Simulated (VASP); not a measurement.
Here is a VASP 6.6.1 calculation.

Contents of INCAR:

```
PREC = Normal ; ENCUT = 520
EDIFF = 1E-4 ; ISMEAR = 0
SIGMA = 0.15 ; LREAL = False
LASPH = True ; NELM = 60
ALGO = Fast ; ISIF = 3
LWAVE = False ; LCHARG = False
GGA = PE ; IBRION = 2
NSW = 24 ; EDIFFG = -0.08
```

KPOINTS

```
Automatic mesh
0
Gamma
  7 7 5
```

The input POSCAR:

```
TaTi
1.0
    3.2476872100      0.0000000000      0.0000000000
   -1.6238436000      2.8125796300      0.0000000000
    0.0000000000      0.0000000000      4.1671753000
Ti Ta
1 1
Direct
    0.0000000000      0.0000000000      0.5000000000
    0.0000000000      0.0000000000      0.0000000000
```

Potentials or basis: VASP PAW PBE potentials, release 64 (Ti_sv, Ta_pv).

The run is started by

```console
$ cat potpaw_PBE.64/Ti_sv/POTCAR potpaw_PBE.64/Ta_pv/POTCAR > POTCAR
$ mpirun -np 1 vasp_std > vasp.out
```

(1) Predict the relaxed cell.

(2) Predict the relaxed volume.

(3) Predict the band gap on the k mesh.

(4) Estimate the space group after relaxing (to 0.05 Å).

Answers

(1) a = 2.839 Å, b = 2.839 Å, c = 5.404 Å, α = 90.00°, β = 90.00°, γ = 120.00°.

(2) 18.86 Å³/atom.

(3) none (metal or under the smearing width).

(4) P6/mmm (No. 191).

The PBE cell relaxation behind this (2 atoms in its input) needed 48 s on one MPI rank of Intel Xeon 6975P-C (Granite Rapids). The host was shared with other jobs.
